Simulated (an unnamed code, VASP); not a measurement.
# Pd: VASP beside the unnamed code

The input INCAR:

```
  PREC = Accurate
  ENCUT = 520
  EDIFF = 1E-6
  ISMEAR = -1
  SIGMA = 0.08
  LREAL = F
  LASPH = T
  NELM = 100
  ALGO = Normal
  ISIF = 2
  LWAVE = F
  LCHARG = T
  GGA = PE
  LELF = T
  LVHAR = T
  NBANDS = 22
```

File KPOINTS:

```
Automatic mesh
0
Gamma
  17 17 6
```

Contents of POSCAR:

```
Pd
1.0
    0.0000000000      1.9726083356     -1.9726083356
   -1.9726083356      0.0000000000      1.9726083356
    3.9452166713      3.9452166713      3.9452166713
Pd
3
Direct
    0.0000000000      0.0000000000      0.0000000000
    0.3333333330      0.6666666670      0.3333333330
    0.6666666670      0.3333333330      0.6666666670
```

Input for the unnamed code:

```yaml
crystal:
  lattice:
    - [0.0, 1.9726083356, -1.9726083356]
    - [-1.9726083356, 0.0, 1.9726083356]
    - [3.9452166713, 3.9452166713, 3.9452166713]
  atoms:
    - { symbol: Pd, position: [0.0, 0.0, 0.0] }
    - { symbol: Pd, position: [0.333333333, 0.666666667, 0.333333333] }
    - { symbol: Pd, position: [0.666666667, 0.333333333, 0.666666667] }
kpoints:
  mp_grid: { grid: [17, 17, 6] }
scf:
  occupations: { method: fermi_dirac, width: 0.08 }
hamiltonian:
  xc: pbe
  pseudopotentials: { kind: all_electron, lapw: { basis_error: 0.001 } }
output:
  forces: true
  stress: true
  eigenvalues: true
```

Alike in both runs: task single point; functional PBE; k mesh 17 × 17 × 6; occupations fermi-dirac, width 0.08 eV; no spin polarisation.

|  | VASP | unnamed code |
| --- | --- | --- |
| version | VASP 6.6.1 | unnamed code |
| potentials or method | VASP PAW PBE potentials, release 64 (Pd) | all-electron LAPW, scalar-relativistic |
| plane-wave cutoff (eV) | 520 | see its input |

The unnamed code gave:

| Quantity | Value |
| --- | --- |
| pressure (GPa) | -0.2 |

Question: What did VASP give for the same quantities?

Answer: Pressure (GPa): -0.3.

The unnamed code ran all-electron here, so the differences hold the error of VASP's frozen core and of both bases.

Caveats: the run breaks the cell's symmetry a little (VASP).

How long it took:

- unnamed code: 137 s of wall time on 1 thread of an Arm Neoverse V1, started by `dft run input.yaml --threads 1 --pin off --max-ram 3584MiB --backend cpu --events-out ev --progress --plain --runs-dir out`.

Each run was timed once on a host shared with other jobs, which can slow it. A time includes anything else that the run computed. The unnamed code was a development build.
